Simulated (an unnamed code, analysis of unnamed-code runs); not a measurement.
# Interstitial O in bcc Nb, hop from an octahedral to the next octahedral site: migration barrier against experiment, part 2 of 3

Subject: interstitial O in bcc Nb, hop from an octahedral to the next octahedral site. Wanted: its migration barrier, in one set-up (PBE, 32-site cell, PBE lattice, 420 eV, k: 4x4x4 Gamma-centred, zero-point energy of the moving atom added). The model is a cell of 32 host atoms with 1 O put in. The barrier is the energy of the highest image of a climbing band over the relaxed site that the atom leaves.

unnamed code; PBE, 32-site cell, PBE lattice, 420 eV, k: 4x4x4 Gamma-centred, zero-point energy of the moving atom added.

So far: The structure; Relaxation, charge 0.

## Step 3: Nudged elastic band

A band of images joins the two ends; its highest image climbs to the saddle, whose energy over the site left is the barrier.

This step: plane-wave PAW DFT, PBE; nudged elastic band between two relaxed defect structures at fixed charge.

neb/input.yaml

```yaml
crystal:
  lattice:
    - [0.0, 6.61676841, 6.61676841]
    - [6.61676841, 0.0, 6.61676841]
    - [6.61676841, 6.61676841, 0.0]
  atoms:
    - { symbol: Nb, position: [-0.010403385, -0.010403385, 0.010403385] }
    - { symbol: Nb, position: [0.118784624, 0.118784624, 0.135307487] }
    - { symbol: Nb, position: [0.250349962, 0.250349962, 0.249650038] }
    - { symbol: Nb, position: [0.375, 0.375, 0.384332193] }
    - { symbol: Nb, position: [-0.000349962, -0.000349962, 0.500349962] }
    - { symbol: Nb, position: [0.118784624, 0.118784624, 0.627123264] }
    - { symbol: Nb, position: [0.219286786, 0.219286786, 0.780713214] }
    - { symbol: Nb, position: [0.375, 0.375, 0.865667807] }
    - { symbol: Nb, position: [0.001427734, 0.498638571, -0.001427734] }
    - { symbol: Nb, position: [0.133059949, 0.616940051, 0.125] }
    - { symbol: Nb, position: [0.251361429, 0.748572266, 0.251427734] }
    - { symbol: Nb, position: [0.377123264, 0.885307487, 0.368784624] }
    - { symbol: Nb, position: [0.001427734, 0.498638571, 0.501361429] }
    - { symbol: Nb, position: [0.134332193, 0.615667807, 0.625] }
    - { symbol: Nb, position: [0.251361429, 0.748572266, 0.748638571] }
    - { symbol: Nb, position: [0.372876736, 0.864692513, 0.881215376] }
    - { symbol: Nb, position: [0.498638571, 0.001427734, -0.001427734] }
    - { symbol: Nb, position: [0.616940051, 0.133059949, 0.125] }
    - { symbol: Nb, position: [0.748572266, 0.251361429, 0.251427734] }
    - { symbol: Nb, position: [0.885307487, 0.377123264, 0.368784624] }
    - { symbol: Nb, position: [0.498638571, 0.001427734, 0.501361429] }
    - { symbol: Nb, position: [0.615667807, 0.134332193, 0.625] }
    - { symbol: Nb, position: [0.748572266, 0.251361429, 0.748638571] }
    - { symbol: Nb, position: [0.864692513, 0.372876736, 0.881215376] }
    - { symbol: Nb, position: [0.499650038, 0.499650038, 0.000349962] }
    - { symbol: Nb, position: [0.631215376, 0.631215376, 0.114692513] }
    - { symbol: Nb, position: [0.760403385, 0.760403385, 0.239596615] }
    - { symbol: Nb, position: [0.875, 0.875, 0.383059949] }
    - { symbol: Nb, position: [0.530713214, 0.530713214, 0.469286786] }
    - { symbol: Nb, position: [0.631215376, 0.631215376, 0.622876736] }
    - { symbol: Nb, position: [0.750349962, 0.750349962, 0.749650038] }
    - { symbol: Nb, position: [0.875, 0.875, 0.866940051] }
    - { symbol: O, position: [0.375, 0.375, 0.625] }
basis:
  ecutwfc: 420
  xc_grid: 2
hamiltonian:
  xc: pbe
kpoints:
  mp_grid: { grid: [4, 4, 4] }
scf:
  occupations: { method: methfessel_paxton, width: 0.1 }
  max_iter: 120
output:
  forces: true
neb:
  images: 3
  f_tol: 0.04
  climbing: true
  initial_path: idpp
  max_iterations: 45
  order_check: false
  final_atoms:
    - { symbol: Nb, position: [0.007843383, 0.000216547, -0.00090961] }
    - { symbol: Nb, position: [0.125133404, 0.124866596, 0.123740439] }
[... 1 atom line left out ...]
    - { symbol: Nb, position: [0.405496675, 0.344503325, 0.343377168] }
[... 2 atom lines left out ...]
    - { symbol: Nb, position: [0.249783453, 0.259548698, 0.739758239] }
    - { symbol: Nb, position: [0.37342203, 0.37657797, 0.872662699] }
[... 2 atom lines left out ...]
    - { symbol: Nb, position: [0.249783453, 0.740884396, 0.258422541] }
[... 1 atom line left out ...]
    - { symbol: Nb, position: [0.009115604, 0.500216547, 0.49909039] }
    - { symbol: Nb, position: [0.094070231, 0.655929769, 0.654803612] }
[... 2 atom lines left out ...]
    - { symbol: Nb, position: [0.491723523, 0.000216547, -0.00090961] }
[... 1 atom line left out ...]
    - { symbol: Nb, position: [0.760090935, 0.244001172, 0.242875015] }
[... 1 atom line left out ...]
    - { symbol: Nb, position: [0.505998828, -0.010090935, 0.496967122] }
    - { symbol: Nb, position: [0.623355763, 0.126644237, 0.622728967] }
[... 6 atom lines left out ...]
    - { symbol: Nb, position: [0.490451302, 0.500216547, 0.49909039] }
[... 3 atom lines left out ...]
    - { symbol: O, position: [0.249783453, 0.500216547, 0.49909039] }
```

Command:

```console
$ dft run input.yaml --threads 4 --pin off --max-ram 14131MiB --backend cpu --events-out ev --progress --plain --runs-dir out
```

Numbers of over 12 decimals in the logs are rounded to 6 here.

The log of the run:

```text
[...]
Warning: neb: disabling space-group detection — the band's intermediate images generally break the endpoint symmetry, so no spatial operation reduces the k-mesh or symmetrises the density, except that a semilocal band can use its path's symmetry ahead of [...]
[...]
NEB image 0
Crystal: 33 atoms, lattice volume = 579.386 Å³
Basis set: ecut = 420 eV, 11311 PW (Γ), exchange–correlation on 128×128×128 points (8 copies of the dense FFT grid, shifted against one another)
Bands: 254, of which v1, the nominal top of the filled ones, is band 211 counted from 1 (210 counted from 0)
Symmetry: 1 space group operations
k-points: 36 of 64 (time reversal used)
[...]
SCF iter   1: F=—  HF=-146241.770312 eV  |F-HF|=—  |Δ(HF+E_count)|=         —  Δρ=4.69e-3  dr2=2.29e-1  ethr=1.77e-3  ⟨swp⟩=6.0  Hψ=35998  notcnv=0
[...]
SCF iter   7: F=-146241.737220 eV  HF=-146241.737220 eV  |F-HF|=1.05e-8  |Δ(HF+E_count)|=   9.65e-8  S|Δr|=    0.00e0  Δρ=1.89e-6  dr2=2.26e-8  ethr=2.37e-11  ⟨swp⟩=4.0  Hψ=27557  notcnv=0
SCF 1 converged in 7 iterations: F = -146241.737220 eV  dr2 = 2.26e-8
[...]
NSCF: frozen V_eff on 36 k-points
NEB image 4
SCF iter   1: F=—  HF=-146241.770133 eV  |F-HF|=—  |Δ(HF+E_count)|=         —  Δρ=4.70e-3  dr2=2.29e-1  ethr=1.77e-3  ⟨swp⟩=6.1  Hψ=36022  notcnv=0
[...]
SCF iter   7: F=-146241.737220 eV  HF=-146241.737220 eV  |F-HF|=1.03e-8  |Δ(HF+E_count)|=   9.62e-8  S|Δr|=    0.00e0  Δρ=1.89e-6  dr2=2.25e-8  ethr=2.37e-11  ⟨swp⟩=4.0  Hψ=27557  notcnv=0
SCF 2 converged in 7 iterations: F = -146241.737220 eV  dr2 = 2.25e-8
[...]
NEB end point (image 0): max|allowed force component| = 1.249e-2 eV/Å (the criterion of neb.relax_end_points is 1.000e-2)
NEB end point (image 4): max|allowed force component| = 1.248e-2 eV/Å (the criterion of neb.relax_end_points is 1.000e-2)
NEB image 1
SCF iter   1: F=—  HF=-146240.951919 eV  |F-HF|=—  |Δ(HF+E_count)|=         —  Δρ=5.25e-3  dr2=3.32e-1  ethr=1.77e-3  ⟨swp⟩=5.9  Hψ=35992  notcnv=0
[...]
SCF iter   7: F=-146240.908521 eV  HF=-146240.908521 eV  |F-HF|=1.96e-8  |Δ(HF+E_count)|=   9.00e-8  S|Δr|=    0.00e0  Δρ=2.22e-6  dr2=3.70e-8  ethr=2.37e-11  ⟨swp⟩=4.0  Hψ=27556  notcnv=0
SCF 3 converged in 7 iterations: F = -146240.908521 eV  dr2 = 3.70e-8
NEB image 2
SCF iter   1: F=—  HF=-146240.252477 eV  |F-HF|=—  |Δ(HF+E_count)|=         —  Δρ=5.78e-3  dr2=4.04e-1  ethr=1.77e-3  ⟨swp⟩=6.4  Hψ=35989  notcnv=0
[...]
SCF iter   7: F=-146240.198596 eV  HF=-146240.198596 eV  |F-HF|=1.52e-8  |Δ(HF+E_count)|=   4.28e-8  S|Δr|=    0.00e0  Δρ=2.35e-6  dr2=3.40e-8  ethr=2.37e-11  ⟨swp⟩=4.0  Hψ=27552  notcnv=0
SCF 4 converged in 7 iterations: F = -146240.198596 eV  dr2 = 3.40e-8
NEB image 3
SCF iter   1: F=—  HF=-146241.076911 eV  |F-HF|=—  |Δ(HF+E_count)|=         —  Δρ=5.20e-3  dr2=3.10e-1  ethr=1.77e-3  ⟨swp⟩=6.0  Hψ=36113  notcnv=0
[...]
SCF iter   7: F=-146241.035301 eV  HF=-146241.035301 eV  |F-HF|=1.82e-8  |Δ(HF+E_count)|=   8.68e-8  S|Δr|=    0.00e0  Δρ=2.22e-6  dr2=3.60e-8  ethr=2.37e-11  ⟨swp⟩=4.0  Hψ=27552  notcnv=0
SCF 5 converged in 7 iterations: F = -146241.035301 eV  dr2 = 3.60e-8
NEB iter   1: max|band force component| = 2.976e0 eV/Å  barrier→ = 1.5386 eV  barrier← = 1.5386 eV  Δτ_max = 0.2000 Å  (35 SCF iters)
NEB image 1
[...]
iter 1 solved again at ethr=4.54e-4 eV; its pass at ethr=3.10e-3 eV (dr2=1.92e0 eV) is discarded
[...]
SCF iter   7: F=-146240.797676 eV  HF=-146240.797676 eV  |F-HF|=1.59e-8  |Δ(HF+E_count)|=   4.94e-8  S|Δr|=    0.00e0  Δρ=2.78e-6  dr2=4.54e-8  ethr=2.37e-11  ⟨swp⟩=4.0  Hψ=27584  notcnv=0
SCF 6 converged in 7 iterations: F = -146240.797676 eV  dr2 = 4.54e-8
NEB image 2
[...]
SCF iter   7: F=-146240.028845 eV  HF=-146240.028845 eV  |F-HF|=3.13e-8  |Δ(HF+E_count)|=   5.91e-8  S|Δr|=    0.00e0  Δρ=3.74e-6  dr2=9.07e-8  ethr=2.37e-11  ⟨swp⟩=2.4  Hψ=29106  notcnv=0
SCF 7 converged in 7 iterations: F = -146240.028845 eV  dr2 = 9.07e-8
NEB image 3
[...]
SCF iter   7: F=-146240.816056 eV  HF=-146240.816056 eV  |F-HF|=2.96e-8  |Δ(HF+E_count)|=   1.29e-7  S|Δr|=    0.00e0  Δρ=3.30e-6  dr2=7.08e-8  ethr=2.37e-11  ⟨swp⟩=2.8  Hψ=29044  notcnv=0
SCF 8 converged in 7 iterations: F = -146240.816056 eV  dr2 = 7.08e-8
NEB iter   2: max|band force component| = 1.021e0 eV/Å  barrier→ = 1.7084 eV  barrier← = 1.7084 eV  Δτ_max = 0.1068 Å  (21 SCF iters)
NEB image 1
[...]
SCF iter   7: F=-146241.147244 eV  HF=-146241.147244 eV  |F-HF|=9.49e-9  |Δ(HF+E_count)|=   3.76e-8  S|Δr|=    0.00e0  Δρ=1.99e-6  dr2=2.39e-8  ethr=2.37e-11  ⟨swp⟩=4.0  Hψ=26720  notcnv=0
SCF 9 converged in 7 iterations: F = -146241.147244 eV  dr2 = 2.39e-8
NEB image 2
[...]
SCF iter   7: F=-146240.531778 eV  HF=-146240.531778 eV  |F-HF|=1.58e-8  |Δ(HF+E_count)|=   9.36e-8  S|Δr|=    0.00e0  Δρ=2.95e-6  dr2=3.92e-8  ethr=2.37e-11  ⟨swp⟩=2.6  Hψ=29017  notcnv=0
SCF 10 converged in 7 iterations: F = -146240.531778 eV  dr2 = 3.92e-8
NEB image 3
[...]
SCF iter   7: F=-146241.166768 eV  HF=-146241.166768 eV  |F-HF|=1.27e-8  |Δ(HF+E_count)|=   3.44e-8  S|Δr|=    0.00e0  Δρ=2.04e-6  dr2=2.91e-8  ethr=2.37e-11  ⟨swp⟩=4.0  Hψ=26905  notcnv=0
SCF 11 converged in 7 iterations: F = -146241.166768 eV  dr2 = 2.91e-8
NEB iter   3: max|band force component| = 8.124e-1 eV/Å  barrier→ = 1.2054 eV  barrier← = 1.2054 eV  Δτ_max = 0.0344 Å  (21 SCF iters)
[...]
NEB iter   4: max|band force component| = 4.321e-1 eV/Å  barrier→ = 1.1750 eV  barrier← = 1.1750 eV  CI = image 2  Δτ_max = 0.0591 Å  (18 SCF iters)
[...]
NEB iter   5: max|band force component| = 7.985e-2 eV/Å  barrier→ = 1.1551 eV  barrier← = 1.1551 eV  CI = image 2  Δτ_max = 0.0166 Å  (19 SCF iters)
[...]
NEB iter   6: max|band force component| = 3.302e-2 eV/Å  barrier→ = 1.1521 eV  barrier← = 1.1521 eV  CI = image 2  Δτ_max = 0.0083 Å  (17 SCF iters)
[...]
NEB iter   7: max|band force component| = 5.290e-2 eV/Å  barrier→ = 1.1513 eV  barrier← = 1.1513 eV  CI = image 2  Δτ_max = 0.0152 Å  (5 SCF iters)
NEB image 1
[...]
SCF iter   5: F=-146241.176495 eV  HF=-146241.176495 eV  |F-HF|=1.09e-8  |Δ(HF+E_count)|=   1.22e-8  S|Δr|=    0.00e0  Δρ=1.87e-6  dr2=1.98e-8  ethr=2.37e-11  ⟨swp⟩=4.0  Hψ=25056  notcnv=0
SCF 22 converged in 5 iterations: F = -146241.176495 eV  dr2 = 1.98e-8
NEB image 2
[...]
SCF iter   5: F=-146240.586109 eV  HF=-146240.586109 eV  |F-HF|=6.11e-10  |Δ(HF+E_count)|=   3.70e-9  S|Δr|=    0.00e0  Δρ=6.10e-7  dr2=1.55e-9  ethr=9.56e-12  ⟨swp⟩=2.0  Hψ=25072  notcnv=0
SCF 23 converged in 5 iterations: F = -146240.586109 eV  dr2 = 1.55e-9
NEB image 3
[...]
SCF iter   6: F=-146241.176430 eV  HF=-146241.176430 eV  |F-HF|=4.31e-9  |Δ(HF+E_count)|=   1.12e-8  S|Δr|=    0.00e0  Δρ=1.45e-6  dr2=9.90e-9  ethr=2.37e-11  ⟨swp⟩=4.0  Hψ=24645  notcnv=0
SCF 24 converged in 6 iterations: F = -146241.176430 eV  dr2 = 9.90e-9
NEB image 1
[...]
NEB image 3
[...]
NEB image 2
[...]
NEB iter   8: max|band force component| = 3.807e-2 eV/Å  barrier→ = 1.1511 eV  barrier← = 1.1511 eV  CI = image 2  Δτ_max = 0.0000 Å  (16 SCF iters)
SCF converged after 5 iterations
[...]
Free energy (F): -146240.586109 eV
[...]
Internal energy: -146240.601904 eV  (E = F + TS)
E sigma→0 (E₀):  -146240.590058 eV
Entropy (-TS):   0.015795 eV (0.479 meV/atom)
Fermi energy:    17.881647 eV
[...]
--- Forces (eV/Å), atoms counted from 1 ---
  atom   1  Nb    -0.00051355     0.00367543     0.00243555
  atom   2  Nb     0.00359817    -0.00265016     0.00114650
  [... 1 atom left out ...]
  atom   4  Nb    -0.00537585     0.00197074     0.00130032
  [... 2 atoms left out ...]
  atom   7  Nb     0.00054046     0.00005998    -0.00368407
  atom   8  Nb    -0.00101976    -0.00191496     0.00091969
  [... 2 atoms left out ...]
  atom  11  Nb     0.00032618    -0.00136915    -0.00070160
  [... 2 atoms left out ...]
  atom  14  Nb     0.00411568     0.00182675     0.00129938
  [... 4 atoms left out ...]
  atom  19  Nb    -0.00176949     0.00293618     0.00211714
  [... 1 atom left out ...]
  atom  21  Nb     0.00028550     0.00030897    -0.00202931
  atom  22  Nb     0.00029482    -0.00199110     0.00086196
  [... 6 atoms left out ...]
  atom  29  Nb     0.00053240     0.00123413     0.00031442
  [... 3 atoms left out ...]
  atom  33  O      0.00004469     0.00200831    -0.00109167
  max |Σ_I F_I| component: 1.75e-5 eV/Å
--- Band table (eV; the first three rows and the last of 36) ---
[...]
[... further k-points left out ...]
this run last wrote the band of iteration 8 to <dir>; this run last wrote the band within `neb.f_tol` of iteration 6 to <dir>
--- NEB band (5 images, 8 band iterations, 152 SCF iterations) ---
  forward barrier  = 1.151111 eV
  backward barrier = 1.151111 eV
  lagrangian_above_aufbau_ev (what the smearing adds, to first order; not taken off the barriers): saddle image +0.013335 eV, end points +0.005857 and +0.005857 eV
  climbing image's point = of an order that was not read
  energies are F+E_penalty+E_count in eV, relative to image 0
  image     s (Å)  Δ vs image 0  max|band force component| (eV/Å)
      0    0.0000      0.000000                                 —
      1    0.5180      0.560725                          2.226e-2
  *   2    1.0360      1.151111                          5.458e-3
      3    1.5539      0.560790                          3.807e-2
      4    2.0718     -0.000000                                 —
  climbing-image geometry (image 2):
  cell:  # Å, volume = 579.3857 Å³
    - [0.0, 6.61676841, 6.61676841]
    - [6.61676841, 0.0, 6.61676841]
    - [6.61676841, 6.61676841, 0.0]
  atoms:
    - { symbol: Nb, position: [-0.001988, -0.002251, 0.001932] }
    - { symbol: Nb, position: [0.121965, 0.120974, 0.131363] }
    - { symbol: Nb, position: [0.250145, 0.247090, 0.245472] }
    - { symbol: Nb, position: [0.386128, 0.363828, 0.357353] }
    - { symbol: Nb, position: [-0.004117, 0.006911, 0.499679] }
    - { symbol: Nb, position: [0.122767, 0.124538, 0.625894] }
    - { symbol: Nb, position: [0.238642, 0.232915, 0.766724] }
    - { symbol: Nb, position: [0.373850, 0.376123, 0.879063] }
    - { symbol: Nb, position: [-0.000714, 0.501471, 0.000961] }
    - { symbol: Nb, position: [0.126237, 0.623676, 0.125540] }
    - { symbol: Nb, position: [0.250933, 0.754571, 0.245074] }
    - { symbol: Nb, position: [0.376298, 0.876486, 0.372384] }
    - { symbol: Nb, position: [-0.004598, 0.499080, 0.500567] }
    - { symbol: Nb, position: [0.107643, 0.642309, 0.635856] }
    - { symbol: Nb, position: [0.248472, 0.750713, 0.751681] }
    - { symbol: Nb, position: [0.374626, 0.868281, 0.878683] }
    - { symbol: Nb, position: [0.498558, 0.001041, -0.001413] }
    - { symbol: Nb, position: [0.626760, 0.123351, 0.122089] }
    - { symbol: Nb, position: [0.751203, 0.247988, 0.248951] }
    - { symbol: Nb, position: [0.881759, 0.375203, 0.371567] }
    - { symbol: Nb, position: [0.502051, -0.001285, 0.498193] }
    - { symbol: Nb, position: [0.629389, 0.120589, 0.623529] }
    - { symbol: Nb, position: [0.748952, 0.251578, 0.748047] }
    - { symbol: Nb, position: [0.873567, 0.373745, 0.875122] }
    - { symbol: Nb, position: [0.502812, 0.499932, -0.007249] }
    - { symbol: Nb, position: [0.625516, 0.627283, 0.123133] }
    - { symbol: Nb, position: [0.752268, 0.751903, 0.247785] }
    - { symbol: Nb, position: [0.875802, 0.874109, 0.376018] }
    - { symbol: Nb, position: [0.517133, 0.511460, 0.488177] }
    - { symbol: Nb, position: [0.628866, 0.628057, 0.624477] }
    - { symbol: Nb, position: [0.743042, 0.754143, 0.752571] }
    - { symbol: Nb, position: [0.872541, 0.877575, 0.876274] }
    - { symbol: O, position: [0.312420, 0.437686, 0.561992] }
```

Elapsed: 68 min, on 4 threads of Arm Neoverse V2, shared host; peak memory 12 GiB.

The path, image by image:

| image | path (Å) | energy (eV) | O33: x, y, z (Å) |
| --- | --- | --- | --- |
| 0 | 0.000 | 0.0000 | 6.617, 6.617, 4.963 |
| 1 | 0.518 | 0.5607 | 6.615, 6.210, 4.964 |
| 2 | 1.036 | 1.1511 | 6.615, 5.786, 4.963 |
| 3 | 1.554 | 0.5608 | 6.614, 5.362, 4.964 |
| 4 | 2.072 | 0.0000 | 6.612, 4.955, 4.963 |

Read from the output:

* free energy: -146240.5861 eV
* smearing term TS: -0.01579 eV
* barrier forward: 1.151 eV
* barrier backward: 1.151 eV

(Part 2 of 3 ends here.)

[Logs are printed without paths, hosts, clocks, repeated set-up lines and the standing remarks that a program may print on its own settings, such as how far it seeks lower states.]

[Hosts, paths, dates, database ids (printed as entryN), source tags and the programs' standing remarks are cut or masked in the printed files.]

[For some hosts the program warned that the k-mesh of the response run may be too coarse for force constants and the static dielectric constant; such warnings are not shown here.]
